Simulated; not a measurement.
**TlF (CsCl type): gap against strain (isotropic on every length)**

TlF built on the CsCl prototype, relaxed with r2SCAN in a plane-wave code, then strained (isotropic on every length; changes of length per length, axes as in the cell below) with the atoms relaxed again within the symmetry that is left. Space group Pm-3m (No. 221), cubic; conventional cell a = 3.360 Å, 18.97 Å³ an atom. Tl has 8 F at 2.91 Å; F has 8 Tl at 2.91 Å. No spin polarisation. The prototype was imposed, so other structures may be more stable.

```
Tl F
1.0
     3.36008    0.00000    0.00000
     0.00000    3.36008    0.00000
     0.00000    0.00000    3.36008
Tl F
1 1
Direct
  0.00000 0.00000 0.00000
  0.50000 0.50000 0.50000
```

Gaps are the least over each mesh (r2SCAN 8×8×8, HSE06 6×6×6 when unstrained) and the special points, which keep their unstrained names; stress is the change from the unstrained cell, compression positive.

```tsv
strain (%)	gap, r2SCAN (eV)	gap, HSE06 (eV)	edges, HSE06	mean stress, r2SCAN (GPa)	energy rise, r2SCAN (meV/atom)
-4.22	0.713	0.691	R → X	+8.56	53.2
-1.11	1.474	1.533	R → X	+1.73	3.1
0.0	1.725	1.812	R → X	0.00	0.0
+1.95	2.142	2.276	R → X	-2.35	9.1
```

Between zero and the nearest strains the slope of the HSE06 gap against strain is +0.251 eV per percent for negative and +0.238 for positive strain.

Spin-orbit coupling is left out; in compounds of Pb, Bi, Tl or Hg it can lower a gap by up to about 1 eV, split its edges or invert the bands.

The meshes of the hybrids are coarse, so their gaps aren't converged to the digits shown.

Timing: 12 timed runs behind this (inputs of 2 atoms) took 1 s to 2.2 min of wall time each (median 15 s), on 2 to 4 threads of Arm Neoverse V1 or Intel Xeon at 2.5 GHz (Skylake/Cascade Lake), where recorded. Among them: r2SCAN single point (4 runs), 1 to 5.7 s each on 2 to 4 threads; r2SCAN relaxation, 13 s on 2 threads; HSE06 single point (4 runs), 17 s to 2.2 min each on 2 to 4 threads. Each time covers all that its run computed. Some hosts were shared with other jobs. The program was a development build.
